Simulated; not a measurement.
Is this SiO2 structure stable?

The cell was found from a structure generator's guess, not taken from experiment.

Method: DFT PBE, scalar-relativistic, plane waves, PAW. Plane waves to 420 eV, a 6×6×4 mesh through Γ for the 12-atom cell and 0.02 eV Gaussian smearing; no spin polarisation.

```
Si O
1.0
     4.37062   -2.57447    0.00000
     4.37062    2.57447    0.00000
    -2.87102    0.00000    8.35861
Si O
4 8
Direct
  0.64880 0.10121 0.37589
  0.10121 0.64880 0.87589
  0.26849 0.73071 0.25069
  0.73071 0.26849 0.75069
  0.50190 0.38182 0.27756
  0.82646 0.94598 0.80216
  0.22028 0.74828 0.06356
  0.74828 0.22028 0.56356
  0.40571 0.96825 0.35934
  0.96825 0.40571 0.85934
  0.94598 0.82646 0.30216
  0.38182 0.50190 0.77756
```

Formation energies are uncorrected and refer to the elements' standard structures at the same level (O₂ as a molecule).

Problem. These tests were run: energy against the elements; random kick, then relaxation without symmetry; phonons on a 2×2×1 q mesh; elastic tensor. What do they show?

Solution.

| test | result |
| --- | --- |
| energy against the elements | −2.785 eV/atom |
| random kick, then relaxation without symmetry | returns |
| phonons on a 2×2×1 q mesh | no imaginary mode on the mesh, but the interpolation dips to 30i cm⁻¹ between its points |
| elastic tensor | least eigenvalue 21 GPa |

It fails none of these tests outright. Whether a mixture of other phases lies lower isn't tested here. Undecided within the accuracy: phonons on a 2×2×1 q mesh.

The kick test ran on a coarse mesh. The run for the phonons used a 6×6×4 k mesh. The run for the elastic tensor used a 6×6×4 k mesh.

Wall times, where recorded: PBE single point (12 atoms), 2.6 s; PBE cell relaxation (12 atoms), 22 s; PBE elastic-constant run (12 atoms), 21 min; PBE phonon run, 24 min. They ran on 4 threads of Arm Neoverse V1. Launch command: `dft run input.yaml --threads 4 --pin off --max-ram 8192MiB --backend cpu --events-out ev --progress --plain --runs-dir out`. Each time covers all that its run computed. The hosts were shared with other jobs. The program was a development build.
